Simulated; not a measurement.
HIO: reading a single point

```
I H O
1.0
     3.71298    0.00000    0.00000
     0.02968   -3.69093    0.00000
     0.00000    0.00000   32.80322
I H O
4 4 4
Direct
  0.21863 0.24062 0.33746
  0.15652 0.27424 0.58846
  0.70532 0.75201 0.25912
  0.65338 0.78314 0.51228
  0.21019 0.23412 0.47410
  0.26622 0.33879 0.74088
  0.72794 0.77458 0.36534
  0.61770 0.83183 0.62539
  0.22385 0.76175 0.42594
  0.08762 0.83288 0.68484
  0.73720 0.22987 0.42248
  0.74473 0.32433 0.68362
```

Method: a composed functional ({exchange: r2scan, correlation: pbe}), dipole correction along c, no spin polarisation; PAW, plane waves to 500 eV, 5×5×1 (shifted by 0.5, 0.5, 0 steps) mesh, fermi-dirac occupations (width 0.1 eV), atoms fixed.

**Question.** Describe some of the short contacts.

**Answer.** O–O at 2.21 Å: least valence density 0.30 e/Å³ and ELF 0.26 there. H–O at 2.35 Å: least valence density 0.10 e/Å³ and ELF 0.13 there. I–H at 2.65 Å: least valence density 0.16 e/Å³ and ELF 0.53 there. Both are smooth PAW fields, read partly inside the augmentation spheres.

**Question.** What happens at the Fermi level?

**Answer.** It is a metal, with about 15 states/eV a cell as the mean within 0.25 eV of the Fermi level, mostly I p (53 %) and O p (38 %).

**Question.** Which element gives electrons and which takes them?

**Answer.** Bader charges in e: H +0.19 to +0.27, I -0.04 to +0.14, O -0.32 to -0.24. In the mean H gives up most and O takes most.

**Question.** Where is the largest force?

**Answer.** The largest is on O10: 2.37 eV/Å, components (-2.33, -0.40, 0.21). It makes 46° with the line to a nearest neighbour, O12 at 2.21 Å.

Origin: a slab in vacuum, so it need not be a known compound. Caveats: the exchange-correlation potential is rough where the density is thin; many states at the Fermi level without spin polarisation, so a magnetic state may lie lower; the k mesh is coarse if the cell is a metal; atoms or cell far from equilibrium; stress is the mean over slab and vacuum.

Run time: the run behind this (12 atoms in its input) took 3.6 min (wall time) on one thread (processor not recorded). The program was a development build.
